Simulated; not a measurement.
A single layer of LaTeBr after relaxation:

```yaml
crystal:
  lattice:
    - [4.32676, 0.00000, 0.00000]
    - [-2.16338, 3.74708, 0.00000]
    - [0.00000, 0.00000, 32.00000]
  periodic: [true, true, false]
  atoms:
    - { symbol: La, position: [0.00000, 0.00000, 0.50115] }
    - { symbol: Te, position: [0.33333, 0.66667, 0.55881] }
    - { symbol: Br, position: [0.33333, 0.66667, 0.44004] }
```

Method: DFT PBE+D3(BJ), scalar-relativistic, plane waves, PAW. Plane waves to 420 eV, a k mesh through Γ of 9×9×1 on the computed 3-atom cell and Gaussian smearing (0.02 eV); no spin polarisation. No periodic images along c.

```yaml
Band_gap_on_the_sampled_k_points: 1.84 eV
Least_direct_gap: 1.88 eV
Ionisation_potential_from_the_Kohn-Sham_band_edge: 6.46 eV (top face), 5.77 eV (bottom face)
Electron_affinity_from_the_Kohn-Sham_band_edge: 4.62 eV (top face), 3.93 eV (bottom face)
Bader_charges_e: La1 1.63, Te2 -0.92, Br3 -0.71
```

Spin-orbit coupling is left out, which matters for the bands of heavy elements. Empty f levels come out too low without a Hubbard U and can form the conduction band's edge or flat bands above it. The sheet is a generated trial structure of the 1H type, which may not exist.

The PBE+D3(BJ) single point behind this (3 atoms in its input) took 43 s (wall time) on 2 threads of Arm Neoverse V2, with a peak memory of 0.77 GiB. The command was `dft run input.yaml --threads 2 --pin off --max-ram 5632MiB --backend cpu --events-out ev --progress --plain --runs-dir out`. The host was shared, and the program was a development build.
